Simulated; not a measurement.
Level of theory: DFT PBE, scalar-relativistic, plane waves, PAW. Settings: cutoff 420 eV, Γ-centred meshes spaced at most about 0.3 Å⁻¹, and about 0.25 Å⁻¹ or finer for metals (2π included), Gaussian smearing. No spin polarisation.

These are static total energies at zero pressure.

Compare these two cells of As2Se, each relaxed at this level.

A.

```
CELL_PARAMETERS angstrom
-3.53694 3.53694 2.64469
3.53694 -3.53694 2.64469
3.53694 3.53694 -2.64469
ATOMIC_POSITIONS crystal
As 0.87500 0.12500 0.75000
As 0.37500 0.12500 0.25000
As 0.87500 0.62500 0.75000
As 0.87500 0.12500 0.25000
Se 0.50000 0.50000 0.00000
Se 0.25000 0.75000 0.50000
```

B.

```
CELL_PARAMETERS angstrom
3.75507 0.00000 0.00000
0.00000 9.82147 0.00000
0.00000 0.00000 4.92052
ATOMIC_POSITIONS crystal
As 0.50000 0.31476 0.88397
As 0.50000 0.68524 0.88397
As 0.00000 0.81476 0.11603
As 0.00000 0.18524 0.11603
Se 0.50000 0.50000 0.20987
Se 0.00000 0.00000 0.79013
```

**Question.** Which form is favoured at zero pressure, and by what margin per atom?

**Answer.** B is lower, by 97 meV/atom. A has space group I4_1/amd (No. 141), 22.1 Å³/atom and no gap on its mesh; B has space group Pmmn (No. 59), 30.2 Å³/atom and no gap. Counting Se atoms around As (those within 1.25 times the shortest such distance or 1.15 times the sum of covalent radii, 1.27 where that leaves under three), A has As 2 and B has As 1. B holds As–As chains (shortest 2.54 Å); in A the shortest As–As distance is 2.83 Å, near bonding range too. In A, As is surrounded by 2 Se at 2.66 Å and 4 As at 2.83 Å; around Se lie 4 As at 2.66 Å. In B, As has 1 Se at 2.43 Å and 2 As at 2.54 Å; Se is surrounded by 2 As at 2.43 Å. Origin: A, reached from a Materials Project cell; B, invented. The lowest form computed isn't among them: it has space group P-3m1 (No. 164), 24.1 Å³/atom and lies 37 meV/atom below the best shown.

No dispersion correction is applied, so the spacing and binding between layers, chains or molecules are poorly described (Pmmn), and this can change margins and order among such cells. Cells relaxed within their symmetry can be saddle points. Some candidate types were left out of the draw beforehand, so a known form may be missing.
